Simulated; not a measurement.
Which arrangement of a defect in zincblende SiC is lowest?

Calculated with an electronic-structure code (density functional theory, PAW, plane waves); no spin–orbit coupling unless a column names it. Supercell Si30Na2C32, charge 0, a = 8.714 Å, b = 8.714 Å, c = 8.714 Å, α = 90.00°, β = 90.00°, γ = 90.00°, the single k point (¼, ¼, ¼) without its symmetry partners. All starts hold the same atoms, so total energies compare directly. Each was relaxed with PBEsol in a fixed cell; other functionals are single points on PBEsol atoms.

Starts (places in fractions of the cell):
- start 1: Na started on a Si site and Na started on a Si site, 4.36 Å apart on the ideal sites at (0.500, 0.500, 0.500; 0.000, 0.500, 0.500)
- start 2: Na started on a Si site and Na started on a Si site, 3.08 Å apart on the ideal sites at (0.500, 0.500, 0.500; 0.250, 0.250, 0.500)

Question: Which start is likely to end lowest, and by about how much?

Answer: PBEsol: start 2, by 0.02 eV over the next; r²SCAN: start 1, by 0.27 eV over the next.

```tsv
start	PBEsol energy above the lowest (eV)	r²SCAN energy above the lowest (eV)	moment (μB; PBEsol, r²SCAN)	nearest atoms at the end (Å)
start 1	0.02	0.00	6.0; 6.0	C 2.19, C 2.19, C 2.19, C 2.19
start 2	0.00	0.27	2.0 (absolute 4.1); 4.0 (absolute 5.7)	C 2.21, C 2.22, C 2.22, C 2.26
```

The functionals order the lowest ends differently, within small differences. By r²SCAN the Boltzmann weight of the second against the lowest is about 0.05 at 1000 K, before site counts and vibrations. In start 1 the two lie half a cell apart, so each meets a partner on both sides. The ends differ in spin, and semilocal functionals are unreliable for the order of spin states.

Nearest atoms count from the first placed atom, else from the first vacant site. Each end is a point of small forces, not tested as a minimum, and a lower structure may exist that no start reached.

Wall times with 64 atoms in the input: PBEsol relaxation (2 runs), 8.3 to 47 s each on 7 to 8 threads, plus one NVIDIA GB300 GPU for one of the runs; r2SCAN single point (2 runs), 43 to 49 s each on 7 threads. They ran on 7 to 8 threads of Arm Neoverse V2, plus one NVIDIA GB300 GPU for one of the runs. Launch command of the longest: `dft run in.yaml --threads 7 --pin off --max-ram 13300MiB --runs-dir r --events-out ev --progress --plain`. This isn't a like-for-like benchmark. The hosts were shared, and the program was a development build.
